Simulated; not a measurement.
AgAu, 2 atoms in the cell. It takes space group Fm-3m (No. 225, cubic). Conventional cell: a = 5.168 Å, b = 5.168 Å, c = 5.168 Å, α = 90.00°, β = 90.00°, γ = 90.00°. Ag (site symmetry m-3m) is surrounded by 6 Au at 2.58 Å. Au (site symmetry m-3m) is surrounded by 6 Ag at 2.58 Å. The cell was built by a generator and needn't be a form met in nature.

| Quantity | Value |
| --- | --- |
| Program | unnamed code |
| Task | band structure |
| Functional | HSE03 |
| Potentials or basis | built-in PAW |
| Cutoff | 420 eV (not typed: the program's choice for these potentials) |
| k mesh | 5 × 5 × 5 |
| Occupations | fermi-dirac, width 0.05 eV |
| Spin | no spin polarisation |
| Path | [["G", "X", "W", "K", "G", "L", "U", "W", "L", "K"], ["U", "X"]] |
| Points for each segment of the path | 4 |

Potentials or basis: built-in PAW.

Command:

```bash
$ dft run input.yaml --threads 2 --pin off --max-ram 5632MiB --backend cpu --events-out ev --progress --plain --runs-dir out
```

Hardware: 2 threads of Arm Neoverse V1, on a shared host.

How long does it take, and how much memory?

Wall time 110 s on 2 threads of Arm Neoverse V1 (shared host), peak memory 0.83 GiB. Counts: scf iterations 18, plane waves 645, k points 10, bands 25.
